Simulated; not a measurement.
Write the native input for the program that does the following.

* Task: band structure
* Functional: LDA
* Potentials or basis: built-in PAW
* Cutoff: 420 eV (not typed: the program's choice for these potentials)
* k mesh: 8 × 8 × 5
* Occupations: fermi-dirac, width 0.05 eV
* Spin: no spin polarisation
* Path: [["G", "M", "K", "G", "A", "L", "H", "A"], ["L", "M"], ["K", "H"]]
* Points for each segment of the path: 14

HgS:

```
Hg S
1.0
     3.64617    0.00000    0.00000
    -1.82308    3.15767    0.00000
     0.00000    0.00000    5.86498
Hg S
1 1
Direct
  0.33333 0.66667 0.00000
  0.66667 0.33333 0.50000
```

The cell was built by a generator and needn't be a form met in nature.

These files were run (other wordings do the same):

input.yaml

```yaml
crystal:
  lattice:
    - [3.64616565, 0.0, 0.0]
    - [-1.82308283, 3.15767208, 0.0]
    - [0.0, 0.0, 5.86498322]
  atoms:
    - { symbol: Hg, position: [0.33333333, 0.66666667, 0.0] }
    - { symbol: S, position: [0.66666667, 0.33333333, 0.5] }
hamiltonian:
  xc: lda
  pseudopotentials: { kind: paw }
kpoints:
  mp_grid: { grid: [8, 8, 5] }
  band_path:
    path:
      - [[0.0, 0.0, 0.0], [0.5, 0.0, 0.0], [0.3333333333, 0.3333333333, 0.0], [0.0, 0.0, 0.0], [0.0, 0.0, 0.5], [0.5, 0.0, 0.5], [0.3333333333, 0.3333333333, 0.5], [0.0, 0.0, 0.5]]
      - [[0.5, 0.0, 0.5], [0.5, 0.0, 0.0]]
      - [[0.3333333333, 0.3333333333, 0.0], [0.3333333333, 0.3333333333, 0.5]]
    npoints: 14
scf:
  occupations: { method: fermi_dirac, width: 0.05 }
  n_extra_bands: 6
output:
  forces: true
  stress: true
  eigenvalues: true
  fatbands: false
```

Potentials or basis: built-in PAW.

Launch:

```sh
$ dft run input.yaml --threads 2 --pin off --max-ram 5632MiB --backend cpu --events-out ev --progress --plain --runs-dir out
```

Results of the run:

```json
{
  "Pressure": "-9.2 GPa",
  "Band gap on the k mesh": "none (metal or under the smearing width)"
}
```

Caveat: spin-orbit coupling is left out, which moves the levels of the heavy elements; the PAW data sets come from PBE, with cores solved anew for the run's functional, which leaves a small shift of forces and pressure.

It took 2.1 s on 2 threads of Intel(R) Xeon(R) 6975P-C (Granite Rapids) (shared host), peak memory 0.4 GiB.
